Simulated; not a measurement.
## Which arrangement of a defect in cubic perovskite CsCaF3 is lowest?

Calculated with an electronic-structure code (density functional theory, PAW, plane waves); no spin–orbit coupling unless a column names it. Supercell Cs6GeCa8F24, charge 0, a = 8.989 Å, b = 8.989 Å, c = 8.989 Å, α = 90.00°, β = 90.00°, γ = 90.00°, the single k point (¼, ¼, ¼). All starts hold the same atoms, so total energies compare directly. Each was relaxed with PBEsol in a fixed cell; other functionals are single points on PBEsol atoms.

Starts (places in fractions of the cell):
- start 1: Ge started on a Cs site and a Cs vacancy, 7.78 Å apart at the start at (0.500, 0.500, 0.500; 0.000, 0.000, 0.000)
- start 2: Ge started on a Cs site and a Cs vacancy, 6.36 Å apart at the start at (0.500, 0.500, 0.500; 0.000, 0.000, 0.500)
- start 3: Ge started on a Cs site and a Cs vacancy, 4.49 Å apart at the start at (0.500, 0.500, 0.500; 0.000, 0.500, 0.500)

Problem. Which start is likely to end lowest, and by about how much?

Solution. PBEsol: start 3, by 0.04 eV over the next; HSE06: start 3, by 0.04 eV over the next.

```csv
start,PBEsol energy above the lowest (eV),HSE06 energy above the lowest (eV),"moment (μB, PBEsol)",nearest atoms at the end (Å)
start 1,0.13,0.14,0 (no spin),"F 1.96, F 2.01, F 2.03, F 2.54"
start 2,0.04,0.04,0 (no spin),"F 2.05, F 2.05, F 2.07, F 2.07"
start 3,0.00,0.00,0 (no spin),"F 2.05, F 2.05, F 2.05, F 2.05"
```

The functionals agree on the lowest. The two lowest structures lie within 0.04 eV by HSE06, inside the errors of such a cell. By HSE06, against the pair started farthest apart (start 1), the nearest (start 3) lies 0.14 eV lower; the far pair isn't yet free of its partner and images.

Nearest atoms count from the first placed atom, else from the first vacant site. Each end is a point of small forces, not tested as a minimum, and a lower structure may exist that no start reached. The ideal cubic host may itself distort, and open points of one kind can be equal by symmetry.

Cost: 6 timed runs behind this (inputs of 39 atoms) took 23 to 76 s of wall time each (median 45 s), on 8 threads of Intel Xeon 6975P-C or Intel Xeon Platinum 8488C. Among them: PBEsol relaxation (2 runs), 32 to 35 s each; HSE06 single point (3 runs), 54 to 76 s each. Launch command: `dft run in.yaml --threads 8 --pin off --max-ram 13300MiB --runs-dir r --events-out ev --progress --plain`. Each time covers all that its run computed. The machines were shared with other jobs. The program was a development build.
